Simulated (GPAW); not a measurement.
# BIr (Pm-3m) in GPAW: convergence with density grid spacing (A)

Aim: find how far density grid spacing (A) must go before the results for BIr settle, at LDA. This setting moves, with any that are tied to it; all else stays.

All numbers are computed with GPAW 26.7.0; they aren't measurements. Logs are shortened: lines on timing, memory, paths and dates and some standing lists are left out, and cuts for length are marked. The log counts tension as positive stress, the text compression.

## Step 1: The structure

The structure is cubic, space group Pm-3m (No. 221). Conventional cell: a = 2.736 Å, b = 2.736 Å, c = 2.736 Å, α = 90.00°, β = 90.00°, γ = 90.00°. Around B (site symmetry m-3m) lie 8 Ir at 2.37 Å. Ir (site symmetry m-3m) has 8 B at 2.37 Å as nearest neighbours.

The cell was built by a generator and needn't be a form met in nature.

## Step 2: With density grid spacing (A) 0.24

File run.py:

```python
from ase import Atoms
from ase.dft.bandgap import bandgap
from ase.io import write
from ase.units import GPa
from gpaw import GPAW, PW

atoms = Atoms(['B', 'Ir'],
              cell=[[2.73593, 0.0, 0.0],
                    [0.0, 2.73593, 0.0],
                    [0.0, 0.0, 2.73593]],
              scaled_positions=[[0.5, 0.5, 0.5],
                                [0.0, 0.0, 0.0]],
              pbc=True)

calc = GPAW(mode=PW(800),
            h=0.24,
            xc='LDA',
            kpts={'size': (10, 10, 10), 'gamma': True},
            occupations={'name': 'fermi-dirac', 'width': 0.05},
            nbands=19,
            convergence={'density': 1e-05, 'energy': 1e-05},
            maxiter=100,
            txt='gpaw.txt')
atoms.calc = calc
energy = atoms.get_potential_energy()
forces = atoms.get_forces()
stress = atoms.get_stress()
calc.write('gs.gpw')
write('result.traj', atoms)
print(f'Energy: {energy:.6f} eV')
print('Forces (eV/A):')
print(forces.round(4))
print('Stress (GPa):', (stress / GPa).round(3))
print('Fermi level:', round(calc.get_fermi_level(), 4), 'eV')
print(f'Gap: {bandgap(calc)[0]:.4f} eV, direct: {bandgap(calc, direct=True)[0]:.4f} eV')
```

Potentials or basis: the program's PAW data sets (release 1.2.1) made for this functional, pw.

Command:

```sh
$ OMP_NUM_THREADS=1 python run.py
```

It took 1.8 s on 1 thread of Arm Neoverse V1, shared host; peak memory 0.12 GiB.

The input was rejected before any iteration.

## Step 3: With density grid spacing (A) 0.2

run.py: that of step 2 with these lines changed.

```diff
@@ -15,3 +15,3 @@
 calc = GPAW(mode=PW(800),
-            h=0.24,
+            h=0.2,
             xc='LDA',
```

Potentials or basis: the program's PAW data sets (release 1.2.1) made for this functional, pw.

Command:

```sh
$ OMP_NUM_THREADS=1 python run.py
```

gpaw.txt:

```text
__  _  _
 | _ |_)|_||  |
 |__||  | ||/\| - 26.7.0

Input parameters:
  mode=PW(ecut=800.0),
  convergence={'density': 1e-05, 'energy': 1e-05},
  h=0.2,
  kpts=MonkhorstPack(size=(10, 10, 10), gamma=True),
  maxiter=100,
  nbands=19,
  occupations=Occupations(name='fermi-dirac', width=0.05),
  xc=XC(name='LDA')

Diagonalizing LCAO Hamiltonian
Converting LCAO to pw mode
   .------.
  /|      |
 * |  B   |
 | .------.
 |/      /
 Ir-----*

Atoms  # Å, Bohr magnetons
|   | symbol |        x |        y |        z |    initial magnetic moments |
|---|--------|----------|----------|----------|-----------------------------|
| 0 |      B | 1.367965 | 1.367965 | 1.367965 | ( 0.0000,  0.0000,  0.0000) |
| 1 |     Ir | 0.000000 | 0.000000 | 0.000000 | ( 0.0000,  0.0000,  0.0000) |

Unit cell  # Å
| periodic |        x |        y |        z |  lengths |    angles |
|----------|----------|----------|----------|----------|-----------|
|      yes | 2.735930 | 0.000000 | 0.000000 | 2.735930 | 90.000000 |
|      yes | 0.000000 | 2.735930 | 0.000000 | 2.735930 | 90.000000 |
|      yes | 0.000000 | 0.000000 | 2.735930 | 2.735930 | 90.000000 |

Number of symmetries: 48
Symmetry operations  # r_c * U_cc + t_c -> r_c
|    | kind |            matrix            |
|----|------|------------------------------|
|  0 |  E   |  1, 0, 0,  0, 1, 0,  0, 0, 1 |
|  1 |  σ   |  1, 0, 0,  0, 1, 0,  0, 0,-1 |
|  2 |  σ   |  1, 0, 0,  0, 0, 1,  0, 1, 0 |
|  3 |  C4  |  1, 0, 0,  0, 0, 1,  0,-1, 0 |
|  4 |  C4  |  1, 0, 0,  0, 0,-1,  0, 1, 0 |
|  5 |  σ   |  1, 0, 0,  0, 0,-1,  0,-1, 0 |
|  6 |  σ   |  1, 0, 0,  0,-1, 0,  0, 0, 1 |
|  7 |  C2  |  1, 0, 0,  0,-1, 0,  0, 0,-1 |
|  8 |  σ   |  0, 1, 0,  1, 0, 0,  0, 0, 1 |
|  9 |  C2  |  0, 1, 0,  1, 0, 0,  0, 0,-1 |
| 10 |  C3  |  0, 1, 0,  0, 0, 1,  1, 0, 0 |
| 11 |  S6  |  0, 1, 0,  0, 0, 1, -1, 0, 0 |
| 12 |  S6  |  0, 1, 0,  0, 0,-1,  1, 0, 0 |
| 13 |  C3  |  0, 1, 0,  0, 0,-1, -1, 0, 0 |
| 14 |  C4  |  0, 1, 0, -1, 0, 0,  0, 0, 1 |
| 15 |  S4  |  0, 1, 0, -1, 0, 0,  0, 0,-1 |
| 16 |  C3  |  0, 0, 1,  1, 0, 0,  0, 1, 0 |
| 17 |  S6  |  0, 0, 1,  1, 0, 0,  0,-1, 0 |
| 18 |  σ   |  0, 0, 1,  0, 1, 0,  1, 0, 0 |
| 19 |  C4  |  0, 0, 1,  0, 1, 0, -1, 0, 0 |
| 20 |  C2  |  0, 0, 1,  0,-1, 0,  1, 0, 0 |
| 21 |  S4  |  0, 0, 1,  0,-1, 0, -1, 0, 0 |
| 22 |  S6  |  0, 0, 1, -1, 0, 0,  0, 1, 0 |
| 23 |  C3  |  0, 0, 1, -1, 0, 0,  0,-1, 0 |
| 24 |  S6  |  0, 0,-1,  1, 0, 0,  0, 1, 0 |
| 25 |  C3  |  0, 0,-1,  1, 0, 0,  0,-1, 0 |
| 26 |  C4  |  0, 0,-1,  0, 1, 0,  1, 0, 0 |
| 27 |  σ   |  0, 0,-1,  0, 1, 0, -1, 0, 0 |
| 28 |  S4  |  0, 0,-1,  0,-1, 0,  1, 0, 0 |
| 29 |  C2  |  0, 0,-1,  0,-1, 0, -1, 0, 0 |
| 30 |  C3  |  0, 0,-1, -1, 0, 0,  0, 1, 0 |
| 31 |  S6  |  0, 0,-1, -1, 0, 0,  0,-1, 0 |
| 32 |  C4  |  0,-1, 0,  1, 0, 0,  0, 0, 1 |
| 33 |  S4  |  0,-1, 0,  1, 0, 0,  0, 0,-1 |
| 34 |  S6  |  0,-1, 0,  0, 0, 1,  1, 0, 0 |
| 35 |  C3  |  0,-1, 0,  0, 0, 1, -1, 0, 0 |
| 36 |  C3  |  0,-1, 0,  0, 0,-1,  1, 0, 0 |
| 37 |  S6  |  0,-1, 0,  0, 0,-1, -1, 0, 0 |
| 38 |  σ   |  0,-1, 0, -1, 0, 0,  0, 0, 1 |
| 39 |  C2  |  0,-1, 0, -1, 0, 0,  0, 0,-1 |
| 40 |  σ   | -1, 0, 0,  0, 1, 0,  0, 0, 1 |
| 41 |  C2  | -1, 0, 0,  0, 1, 0,  0, 0,-1 |
| 42 |  C2  | -1, 0, 0,  0, 0, 1,  0, 1, 0 |
| 43 |  S4  | -1, 0, 0,  0, 0, 1,  0,-1, 0 |
| 44 |  S4  | -1, 0, 0,  0, 0,-1,  0, 1, 0 |
| 45 |  C2  | -1, 0, 0,  0, 0,-1,  0,-1, 0 |
| 46 |  C2  | -1, 0, 0,  0,-1, 0,  0, 0, 1 |
| 47 |  i   | -1, 0, 0,  0,-1, 0,  0, 0,-1 |

BZ-sampling:
  Number of BZ points: 1000
  Number of IBZ points: 56

  Monkhorst-Pack size: [10, 10, 10]
  Monkhorst-Pack shift: [0.05, 0.05, 0.05]

K-points  # in reciprocal-cell coordinates
|     |                                coordinates |     weight |
|-----|--------------------------------------------|------------|
|   0 | (  0.00000000,   0.00000000,   0.00000000) | 0.00100000 |
|   1 | (  0.10000000,   0.00000000,   0.00000000) | 0.00600000 |
|   2 | (  0.10000000,   0.10000000,   0.00000000) | 0.01200000 |
|   3 | (  0.10000000,   0.10000000,   0.10000000) | 0.00800000 |
|   4 | (  0.20000000,   0.00000000,   0.00000000) | 0.00600000 |
|   5 | (  0.20000000,   0.10000000,   0.00000000) | 0.02400000 |
|   6 | (  0.20000000,   0.10000000,   0.10000000) | 0.02400000 |
|   7 | (  0.20000000,   0.20000000,   0.00000000) | 0.01200000 |
|   8 | (  0.20000000,   0.20000000,   0.10000000) | 0.02400000 |
|   9 | (  0.20000000,   0.20000000,   0.20000000) | 0.00800000 |
| ... |                                            |            |
|  55 | (  0.50000000,   0.50000000,   0.50000000) | 0.00100000 |

Plane wave coefficients: 1068
Cutoff: 800.0 eV

Spin-components: 1 (collinear spins)
Bands:           19
Projectors:      11
Spin-degeneracy: 2
Datatype:        complex128

Parallelization:
  kpt:    1
  domain: 1
  band:   1

Density:
  Valence electrons: 18.0
  Components: 1
  Grid points: [14 14 14]
  Charge: 0.0  # |e|

Potential:
  Grid points: [14 14 14]

species:
  B:
    name:    Boron
    Z:       5.0
    valence: 3
    core:    2
    charge:  0.0  # [|e|]
    compensation charges:
      type: gauss
      rc: 0.20  # [Å]
      lmax: 2
    cutoffs:
      filter: 1.14  # [Å]
      core: 1.42  # [Å]
    projectors
    | kind |    occ | energy [eV] | rcut [Å] |
    |------|--------|-------------|----------|
    |   2s |  2.000 |      -9.383 |    0.635 |
    |   2p |  1.000 |      -3.714 |    0.635 |
    |    s |        |      17.828 |    0.635 |
    |    p |        |      23.498 |    0.635 |
    |    d |        |       0.000 |    0.635 |

    Using partial waves for B as LCAO basis

  Ir:
    name:    Iridium
    Z:       77.0
    valence: 15
    core:    62
    charge:  0.0  # [|e|]
    compensation charges:
      type: gauss
      rc: 0.40  # [Å]
      lmax: 2
    cutoffs:
      filter: 2.40  # [Å]
      core: 2.36  # [Å]
    projectors
    | kind |    occ | energy [eV] | rcut [Å] |
    |------|--------|-------------|----------|
    |   6s |  2.000 |      -6.559 |    1.296 |
    |   5p |  6.000 |     -54.966 |    1.328 |
    |   6p |  0.000 |      -1.355 |    1.328 |
    |   5d |  7.000 |      -7.377 |    1.286 |
    |    s |        |      20.652 |    1.296 |
    |    d |        |      19.835 |    1.286 |

    Using partial waves for Ir as LCAO basis

Reference energy: -484874.852246  # eV

eigensolver:
  PPCG
  Converge bands: occupied
  niter=2

density mixing:
  MSR1-Mixer
  Pratt-step length: 0.05
  Maximum mixing coefficient: 0.75
  Old densities: 10
  SVD Regularization: 0.005
  Good broyden scale: 1.0
  Trust region scale: 1.0
  Backstep threshold: 4.0
  History deletion threshold: 6.0
  Fourier metric: weight=20.0, sigma=0.015

occupation numbers:
  Fermi-Dirac:
    width: 0.0500  # eV

poisson solver:
  ecut: 6400.0  # eV

xc functional:
  name: None

convergence criteria:
- Maximum integral of absolute [dens]ity change: 1e-05 electrons / valence electron
- Maximum [total energy] change in last 3 cyles: 1e-05 eV / valence electron
- Maximum integral of absolute [eigenst]ate change: 4e-08 eV^2 / valence electron
maximum number of iterations: 100

SCF iterations
|iter     | |      energy | eigst |  dens |
|---------|-|-------------|-------|-------|
|iter:   1| |  -18.242300 | +0.19 |       |
|iter:   2| |  -18.177132 | -2.51 | -1.33 |
|iter:   3| |  -18.061186 | -2.46 | -1.41 |
|iter:   4| |  -18.069851 | -3.47 | -1.88 |
|iter:   5| |  -18.080675 | -3.10 | -2.07 |
|iter:   6| |  -18.080853 | -4.52 | -2.78 |
|iter:   7| |  -18.080853c| -6.60 | -3.68 |
|iter:   8| |  -18.080852c| -7.56c| -4.12 |
|iter:   9| |  -18.080852c| -8.45c| -5.35c|

Converged in 9 steps
Energy contributions relative to reference atoms: (reference = -484874.852246)

Energy contributions:
  Kinetic:           9.381281
  Coulomb:          -7.923325
  Zero:             -0.268967
  External:          0.000000
  Xc:              -19.268073
  Entropy:          -0.003534
  Spinorbit:         0.000000
  ----------------------------
  Free energy:     -18.082619
  Extrapolated:    -18.080852

dipole moment: (-9.928898, -9.928898, -9.928898)  # |e|*Ang

Fermi level: 14.270
Eigenvalues  # (at kpt = [0.000, 0.000, 0.000])
| band index |      eig [eV] | occ [0-2] |
|------------|---------------|-----------|
|          0 |       -35.821 |     2.000 |
|          1 |       -35.821 |     2.000 |
|          2 |       -35.821 |     2.000 |
|          3 |         0.088 |     2.000 |
|          4 |         7.400 |     2.000 |
|          5 |         7.400 |     2.000 |
[... 9 lines left out ...]
|         15 |        36.701 |     0.000 |
|         16 |        37.581 |     0.000 |
|        ... |               |           |
|         18 |        37.581 |     0.000 |

No gap
No difference between direct/indirect transitions

Forces  # eV/Ang
|        x |        y |        z |
|----------|----------|----------|
|  0.00000 |  0.00000 |  0.00000 |  # B    0
| -0.00000 | -0.00000 | -0.00000 |  # Ir   1

Stress tensor  # eV/Ang^3
|         x |         y |        z |
|-----------|-----------|----------|
|  0.094100 | -0.000000 | 0.000000 |
| -0.000000 |  0.094100 | 0.000000 |
|  0.000000 |  0.000000 | 0.094100 |

# Writing to gs.gpw (mode='')
```

Wall time 14 s (1 thread of Arm Neoverse V1, shared host); peak memory 0.15 GiB.

What came out:

| Property | Result |
| --- | --- |
| Free energy | -18.0826 eV |
| Pressure | -15.1 GPa |
| Band gap on the k mesh | none (metal or under the smearing width) |

## Step 4: With density grid spacing (A) 0.17

run.py: that of step 3 with these lines changed.

```diff
@@ -15,3 +15,3 @@
 calc = GPAW(mode=PW(800),
-            h=0.2,
+            h=0.17,
             xc='LDA',
```

Command:

```sh
$ OMP_NUM_THREADS=1 python run.py
```

Run time: 22 s. Hardware: 1 thread of Arm Neoverse V1, shared host; peak memory 0.16 GiB.

Results:

- Free energy: -18.0826 eV
- Pressure: -15.1 GPa
- Band gap on the k mesh: none (metal or under the smearing width)

## Step 5: With density grid spacing (A) 0.15

run.py: that of step 4 with these lines changed.

```diff
@@ -15,3 +15,3 @@
 calc = GPAW(mode=PW(800),
-            h=0.17,
+            h=0.15,
             xc='LDA',
```

Command:

```sh
$ OMP_NUM_THREADS=1 python run.py
```

Wall time 19 s (1 thread of Arm Neoverse V1, shared host); peak memory 0.16 GiB.

The run converged. Its results:

| Quantity | Value |
| --- | --- |
| Free energy | -18.0826 eV |
| Pressure | -15.1 GPa |
| Band gap on the k mesh | none (metal or under the smearing width) |

## Step 6: With density grid spacing (A) 0.13

run.py: that of step 5 with these lines changed.

```diff
@@ -15,3 +15,3 @@
 calc = GPAW(mode=PW(800),
-            h=0.15,
+            h=0.13,
             xc='LDA',
```

Potentials or basis: the program's PAW data sets (release 1.2.1) made for this functional, pw.

Command:

```sh
$ OMP_NUM_THREADS=1 python run.py
```

It took 33 s on 1 thread of Arm Neoverse V1, shared host; peak memory 0.17 GiB.

It converged, with:

```yaml
Free_energy: -18.0826 eV
Pressure: -15.1 GPa
Band_gap_on_the_k_mesh: none (metal or under the smearing width)
```

## Step 7: With density grid spacing (A) 0.11

run.py: that of step 6 with these lines changed.

```diff
@@ -15,3 +15,3 @@
 calc = GPAW(mode=PW(800),
-            h=0.13,
+            h=0.11,
             xc='LDA',
```

Command:

```sh
$ OMP_NUM_THREADS=1 python run.py
```

Run time: 30 s. Hardware: 1 thread of Arm Neoverse V1, shared host; peak memory 0.18 GiB.

The run converged. Its results:

```
Free energy            : -18.0826 eV
Pressure               : -15.1 GPa
Band gap on the k mesh : none (metal or under the smearing width)
```

## Step 8: With density grid spacing (A) 0.09

run.py: that of step 7 with these lines changed.

```diff
@@ -15,3 +15,3 @@
 calc = GPAW(mode=PW(800),
-            h=0.11,
+            h=0.09,
             xc='LDA',
```

Command:

```sh
$ OMP_NUM_THREADS=1 python run.py
```

Run time: 48 s. Hardware: 1 thread of Arm Neoverse V1, shared host; peak memory 0.23 GiB.

Results (log left out):

```yaml
Free_energy: -18.0826 eV
Pressure: -15.1 GPa
Band_gap_on_the_k_mesh: none (metal or under the smearing width)
```

## Step 9: The series at a glance

```tsv
density grid spacing (A)	energy less the tightest run, at zero smearing (meV/atom)	SCF cycles	CPU time (s)	peak memory (GiB)
0.24	refused	-	-	-
0.2	-0.02	9	14	0.15
0.17	0.00	9	22	0.16
0.15	0.00	9	19	0.16
0.13	0.00	9	33	0.17
0.11	0.00	9	30	0.18
0.09	0.00	9	48	0.23
```

Against the tightest run, the energy stays within 1 meV/atom from 0.2 on. The tightest run that finished is the yardstick and may itself not be fully converged.

Caveats: so large a pressure means that the cell lies far from this level's equilibrium, or that cutoff or potentials fall short.
